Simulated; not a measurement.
Level of theory: DFT PBE, scalar-relativistic, plane waves, PAW. All cells share a 420 eV cutoff and Γ-centred k meshes spaced at most about 0.3 Å⁻¹ (2π included). No spin polarisation in the final relaxations.

These are static total energies at zero pressure.

Two relaxed structures of BeZn2O3:

A. Space group P6_3mc (No. 186), hexagonal, a = 3.074 Å, c = 15.399 Å. Be has 1 O at 1.59 Å and 3 O at 1.85 Å; Zn on its first site has 4 O at 1.96–1.98 Å; around Zn on its second site lie 4 O at 1.96 Å; O on its first site has 1 Be at 1.59 Å and 3 Zn at 1.96 Å; O on its second site is surrounded by 3 Be at 1.85 Å and 1 Zn at 1.98 Å; 1 more site not described.

B. Space group Cmc2_1 (No. 36), orthorhombic, a = 2.956 Å, b = 5.855 Å, c = 15.343 Å. Be has 3 O at 1.59–1.61 Å; Zn on its first site has 4 O at 1.96–2.00 Å; Zn on its second site has 4 O at 1.95–1.99 Å; O on its first site has 1 Be at 1.59 Å and 3 Zn at 1.99 Å; around O on its second site lie 2 Be at 1.61 Å and 1 Zn at 1.96 Å; 1 more site not described.

Problem. Which would you expect to be lower, and how large is the difference?

Solution. B is lower, by 23 meV/atom. A has Be and Zn ordered on wurtzite sites, space group P6_3mc (No. 186), 10.5 Å³/atom and a gap of 1.56 eV on its mesh; B has space group Cmc2_1 (No. 36), 11.1 Å³/atom and a gap of 1.39 eV. Counting O atoms around Be and Zn (those within 1.25 times the shortest such distance or 1.15 times the sum of covalent radii; a plus sign parts nearer from farther groups), A has Be 1+3, Zn 4 and B has Be 3, Zn 4. The lower one is the more open, so pressure narrows the difference. Both come from invented guesses.

Kohn–Sham gaps at this level usually fall short of measured ones. Cells relaxed within their symmetry can be saddle points. The Cmc2_1 cell of BeZn2O3 came from shaking the P6_3mc one.

Time and hardware: of two of the runs behind this (PBE cell relaxation; inputs of 12 atoms), the shorter took 2.1 min of wall time and the longer 5.1 min, on one thread of AMD EPYC 7R43 (Zen 3). Launch command: `dft run input.yaml --threads 1 --pin off --max-ram 2560MiB --backend cpu --events-out ev --progress --plain --runs-dir out`. The hosts were shared, and the program was a development build.
